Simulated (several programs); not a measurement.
# Many methods on one cell: SbBi (puckered monolayer)

A free-standing puckered monolayer of SbBi, relaxed with r2SCAN in the unnamed code, was computed with several methods. The sheet's in-plane cell has a = 5.038 Å, b = 4.415 Å (γ = 90.0°), and its outermost atoms lie 2.96 Å apart along the normal. Sb has 1 Sb at 2.82 Å and 2 Bi at 2.98 Å; Bi has 2 Sb at 2.98 Å and 1 Bi at 3.01 Å. These are computed values for a spin-unpolarised cell that may be hypothetical; none is a measurement.

```cif
data_structure
_symmetry_space_group_name_H-M 'P 1'
_symmetry_Int_Tables_number 1
_cell_length_a 5.0380
_cell_length_b 4.4153
_cell_length_c 29.1857
_cell_angle_alpha 90.000
_cell_angle_beta 90.000
_cell_angle_gamma 90.000
_cell_volume 649.22
loop_
_atom_site_label
_atom_site_type_symbol
_atom_site_fract_x
_atom_site_fract_y
_atom_site_fract_z
_atom_site_occupancy
Sb1 Sb 0.04661 0.00000 0.37319 1
Bi1 Bi 0.44484 0.50000 0.37621 1
Bi2 Bi 0.55516 0.50000 0.27479 1
Sb2 Sb 0.95339 0.00000 0.27782 1
```
Periodic in the plane only; c spans the vacuum.

Gaps and times are for a single point on this cell. Times are rough, from shared hosts (Arm Neoverse V1), and each method has its own mesh and cell size. PM6 (MOPAC), PM7 (MOPAC), GFN1-xTB (tblite), GFN2-xTB (tblite) treat a cluster of cells at its zone centre, which samples few k points: where these miss a band edge, the gap comes out too large for that reason alone. Gaps from k meshes are read at a limited set of points (mesh, symmetry points, PBE's band edges), so each method's own least gap may be somewhat smaller. xTB and the PM methods were fitted mostly to molecules, and can miss a solid's gap by electronvolts. Minimal bases can be far off for gaps. Times of the plane-wave ladder aren't listed, since it ran on unlike processors and cards. d marks a direct gap, i an indirect one (no mark: not told apart), a dash a value that wasn't computed or didn't pass its checks.

```csv
method,kind,gap (eV),atoms computed,processor time
GFN1-xTB (tblite),tight binding,1.52,cluster,–
GFN2-xTB (tblite),tight binding,1.19,cluster,–
PM6 (MOPAC),semi-empirical,4.90,cluster,–
light PBE (260 eV and a coarse mesh),light plane-wave,0.06 d,4,5.5 s
PBE/single zeta (GPAW),small basis,0.08 d,4,–
PM7 (MOPAC),semi-empirical,3.54,cluster,–
LDA,semilocal,0.20 d,4,–
PBE,semilocal,0,4,–
PBE+SOC,semilocal,0.19 i,4,–
r2SCAN,semilocal,0.14 d,4,–
PBE0,hybrid,0.36 d,4,–
HSE06,hybrid,0.17 d,4,–
HSE06+SOC,hybrid,0.29 d,4,–
```

Against HSE06 (0.17 eV) and with closed or daggered gaps left aside, the nearest gap at the points sampled is that of PBE+SOC (+0.02 eV) and the farthest that of PM6 (MOPAC) (+4.73 eV). HSE06 is only a yardstick of convenience, and nearness to it can be luck.

Runs without a result: GLLB-SC (GPAW) (single point, out of time).

With PBE the bands overlap or touch, or nearly. Semilocal functionals can close a real gap, so this doesn't show a metal; small gaps of other methods may in turn close between the points read or with spin-orbit coupling, and the solid may be a semimetal.

Only the rows marked +SOC include spin-orbit coupling.
